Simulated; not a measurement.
input.yaml

```yaml
crystal:
  lattice:
    - [5.5694663774, 0.0, 0.0]
    - [-2.7847331887, 4.8232993683, 0.0]
    - [0.0, 0.0, 5.0698647375]
  atoms:
    - { symbol: Se, position: [0.1771351013, 1.0, 0.3333333333] }
    - { symbol: Se, position: [1.0, 0.1771351013, 0.6666666667] }
    - { symbol: Se, position: [0.8228648987, 0.8228648987, 0.0] }
hamiltonian:
  xc: b3lyp
  pseudopotentials:
    kind: paw
    paw:
      Se: "pseudopotentials/Se.paw"
basis:
  ecutwfc: 420
  fft_grid_basis: typed
kpoints:
  mp_grid: { grid: [4, 4, 3], shift: [0, 0, 0] }
magnetization:
  spin_polarized: false
scf:
  occupations: { method: fermi_dirac, width: 0.1 }
```

and its output:

```
Engine: dft, x86_64-unknown-linux-gnu
Pseudopotentials: kind: paw
Pseudopotential: Se, paw, valence charge 16, recommended cutoff 420 eV (normal) 
Functional definition: B3LYP
  parameter a0 = 0.2
  parameter ax = 0.72
  parameter ac = 0.81
  exchange = (1 - a0 - ax)*slater_x + ax*b88_x + a0*exact_x
  correlation = (1 - ac)*vwn_rpa_c + ac*lyp_c
Crystal: 3 atoms, lattice volume = 136.193 Å³
Basis set: ecut = 420 eV, 2693 PW (Γ), exchange–correlation on 80×80×72 points (8 copies of the dense FFT grid, shifted against one another)
Bands: 29, of which v1, the nominal top of the filled ones, is band 24 counted from 1 (23 counted from 0)
Symmetry: 6 space group operations
Space group: P3121 (ITA 152), of the structure as read, at distance tolerance 5.1e-5 Å
k-points: 9 of 48 (time reversal used)
Non-local potential: Se, projectors of the file, l = 0: 2, l = 1: 2, l = 2: 3, l = 3: 1
PAW form: soft (Blöchl's): semilocal exchange-correlation on the pseudo side does not see the compensation charge
PAW frozen core: Se, regenerated for the run's functional, and the local potential with it (the file was generated under x = pbe(κ = 0.804, μ = 0.2195149727645171), c = pbe(β = 0.06672455060314922))
PAW one-centre angular grid: Se, 590 points (default); XC on 64 Gauss nodes
Initial density: superposition of atomic densities (neutral atoms: chi_scale 0, normalization atom), corrected by the library's trained network
Initial wavefunctions: pseudopotential atomic-orbital guess
Functional: x = 0.1 slater + 0.9 b88, c = 0.19 vwn_rpa + 0.81 lyp, warm-up for x = 0.08 slater + 0.72 b88 + 0.2 exact, c = 0.19 vwn_rpa + 0.81 lyp
SCF iter   1: F=—  HF=-16433.143810 eV  |F-HF|=—  |Δ(HF+E_count)|=         —  Δρ=3.50e-3  dr2=1.12e-2  ethr=1.77e-3  ⟨swp⟩=8.7  Hψ=1045  notcnv=0
SCF iter   2: F=—  HF=-16433.141513 eV  |F-HF|=—  |Δ(HF+E_count)|=   2.30e-3  Δρ=1.52e-3  dr2=1.63e-3  ethr=2.33e-5  ⟨swp⟩=3.0  Hψ=537  notcnv=0
iter 3 solved again at ethr=1.37e-7 eV; its pass at ethr=3.40e-6 eV (dr2=6.56e-5 eV) is discarded
SCF iter   3: F=-16433.141479 eV  HF=-16433.141521 eV  |F-HF|=4.27e-5  |Δ(HF+E_count)|=   8.12e-6  Δρ=1.71e-4  dr2=6.37e-5  ethr=1.37e-7  ⟨swp⟩=4.0  Hψ=1193  notcnv=0
SCF 1 stopped early in 3 iterations: F = -16433.141479 eV  dr2 = 6.37e-5
Initial density: handed on by an earlier stage of this run
Initial wavefunctions: those handed on with the density
Functional: x = 0.08 slater + 0.72 b88 + 0.2 exact, c = 0.19 vwn_rpa + 0.81 lyp
Frozen-core exchange: fock
SCF iter   1: F=—  HF=-16437.694625 eV  |F-HF|=—  |Δ(HF+E_count)|=         —  Δρ=3.24e-3  dr2=9.03e-3  ethr=1.33e-6  ⟨swp⟩=9.0  Hψ=1163  notcnv=0
SCF iter   2: F=—  HF=-16437.686116 eV  |F-HF|=—  |Δ(HF+E_count)|=   8.51e-3  Δρ=1.36e-3  dr2=1.99e-3  ethr=1.33e-6  ⟨swp⟩=4.0  Hψ=834  notcnv=0
SCF iter   3: F=—  HF=-16437.685598 eV  |F-HF|=—  |Δ(HF+E_count)|=   5.18e-4  Δρ=3.72e-4  dr2=1.87e-3  ethr=1.33e-6  ⟨swp⟩=3.0  Hψ=612  notcnv=0
SCF iter   4: F=—  HF=-16437.697084 eV  |F-HF|=—  |Δ(HF+E_count)|=   1.15e-2  Δρ=5.45e-4  dr2=3.38e-4  ethr=1.58e-7  ⟨swp⟩=4.0  Hψ=949  notcnv=0
SCF iter   5: F=—  HF=-16437.696968 eV  |F-HF|=—  |Δ(HF+E_count)|=   1.16e-4  Δρ=5.87e-5  dr2=8.13e-5  ethr=1.58e-7  ⟨swp⟩=3.0  Hψ=693  notcnv=0
SCF iter   6: F=—  HF=-16437.697342 eV  |F-HF|=—  |Δ(HF+E_count)|=   3.73e-4  Δρ=1.11e-4  dr2=1.96e-5  ethr=9.89e-9  ⟨swp⟩=4.2  Hψ=752  notcnv=0
SCF iter   7: F=-16437.697336 eV  HF=-16437.697336 eV  |F-HF|=3.78e-9  |Δ(HF+E_count)|=   5.38e-6  Δρ=5.10e-6  dr2=5.10e-6  ethr=9.89e-9  ⟨swp⟩=4.0  Hψ=626  notcnv=0
SCF 2 stopped early in 7 iterations: F = -16437.697336 eV  dr2 = 5.10e-6
hybrid outer 1: dexx = +1.395e-2 eV, tail = 1.85e-4 eV
Frozen-core exchange: fock
SCF iter   1: F=—  HF=-16437.697705 eV  |F-HF|=—  |Δ(HF+E_count)|=         —  Δρ=3.74e-5  dr2=1.58e-6  ethr=1.93e-6  ⟨swp⟩=2.8  Hψ=530  notcnv=0
SCF iter   2: F=—  HF=-16437.697707 eV  |F-HF|=—  |Δ(HF+E_count)|=   2.63e-6  Δρ=1.64e-5  dr2=5.77e-7  ethr=2.46e-9  ⟨swp⟩=4.0  Hψ=938  notcnv=0
SCF iter   3: F=—  HF=-16437.697709 eV  |F-HF|=—  |Δ(HF+E_count)|=   1.76e-6  Δρ=1.08e-5  dr2=1.70e-7  ethr=3.22e-10  ⟨swp⟩=4.0  Hψ=734  notcnv=0  defer=4
iter 4 solved again at ethr=3.46e-12 eV; its pass at ethr=2.11e-10 eV (dr2=1.66e-9 eV) is discarded
SCF iter   4: F=-16437.697709 eV  HF=-16437.697709 eV  |F-HF|=4.04e-10  |Δ(HF+E_count)|=   3.23e-8  Δρ=1.73e-6  dr2=1.78e-8  ethr=3.46e-12  ⟨swp⟩=4.0  Hψ=1153  notcnv=0  defer=5
SCF 3 converged in 4 iterations: F = -16437.697709 eV  dr2 = 1.78e-8
hybrid outer 2: dexx = +2.444e-6 eV, tail = 1.07e-7 eV, Δε = 2.38e-3 eV (about 1.43e-4 eV left of the loop's levels)
hybrid SCF converged: 2 outer / 11 inner (+3 warm-up), last move |dexx| = 2.44e-6 eV, tail = 1.07e-7 eV
Stability not checked: this state was not tested for a lower state beside it, because the functional holds exact exchange (a hybrid, or Hartree-Fock), whose exchange loop this test does not read (fock_operator; see scf.lower_state_search)
Free energy (F): -16437.697709 eV
Frozen-core exchange: fock
Harris-Foulkes:  -16437.697709 eV  (|F-HF|=4.04e-10)
Internal energy: -16437.697709 eV  (E = F + TS)
E sigma→0 (E₀):  -16437.697709 eV
Entropy (-TS):   -0.000000 eV (-0.000 meV/atom)
Fermi energy:    2.309448 eV
--- Per-component energies (eV) ---
  E_band       = -1584.249756
  E_kinetic    = 348.655663
  E_local      = -9978.591178  (includes V_loc(G=0)·N_el)
  E_nonlocal   = -1789.745240
  E_hartree    = 4803.177072
  E_xc         = -252.479343
  E_vxc        = -233.815543  (∫ρ·V_xc dr)
  E_exx        = -178.944174  (= α·E_x^exact, valence–valence)
  E_paw        = -5641.707755  (= ΣΔE_a)
  E_vpaw       = 820.783764  (= ΣTr[D̂ρ^β])
  E_aug_tail   = -0.001822  (compensation charges beyond the density's cutoff)
  E_ewald      = -3746.533274
  E_core_change = -1.527656  (= ΣΔE_core)
  E_smearing   = -0.000000  (= −TS)
  E_closure    = -0.000000  (closes the sum)
  Σ components = -16437.697709   (vs F -16437.697709, Δ=0.00e0)
--- Band table (eV; the first three rows and the last of 9) ---
  k-point 0: bands = ["-49.9336", "-49.9336", "-49.8986", "-49.8925", "-49.8925", "-49.8513", "-49.6859", "-49.6807", "-49.6807", "-49.6251", "-49.6251", "-49.6213", "-49.5879", "-49.5637", "-49.5637", "-14.9076", "-11.1769", "-11.1769", "-2.9620", "-2.9620", "-1.8324", "-0.9895", "-0.9895", "0.5590", "4.7086", "4.7086"]
  k-point 1: bands = ["-49.9490", "-49.9130", "-49.9015", "-49.8977", "-49.8803", "-49.8612", "-49.6854", "-49.6836", "-49.6781", "-49.6268", "-49.6231", "-49.6217", "-49.5832", "-49.5730", "-49.5586", "-14.4109", "-13.0302", "-9.6702", "-3.6534", "-2.8262", "-2.1845", "-0.1732", "-0.0571", "0.3222", "4.0080", "4.4032"]
  k-point 2: bands = ["-49.9336", "-49.9336", "-49.8986", "-49.8925", "-49.8925", "-49.8513", "-49.6859", "-49.6806", "-49.6806", "-49.6251", "-49.6251", "-49.6213", "-49.5879", "-49.5637", "-49.5637", "-14.8854", "-11.2120", "-11.1815", "-3.0791", "-3.0240", "-1.7139", "-1.0478", "-0.9485", "0.4836", "4.6772", "4.7127"]
  k-point 8: bands = ["-49.9490", "-49.9130", "-49.9015", "-49.8978", "-49.8803", "-49.8612", "-49.6854", "-49.6836", "-49.6781", "-49.6268", "-49.6231", "-49.6217", "-49.5832", "-49.5730", "-49.5586", "-14.3718", "-13.0137", "-9.7815", "-3.7723", "-3.1284", "-2.2547", "-0.1761", "0.0272", "0.6773", "3.9521", "5.0099"]
  guard bands above this table: 3 of the run's 29 bands. The solve was not asked for them (output.publish_guard_bands: true or output.eigenvalues: true publishes all)
```

Time and hardware: the run behind this (3 atoms in its input) took 8.2 s of wall time on 4 threads (processor not recorded). The program was a development build.
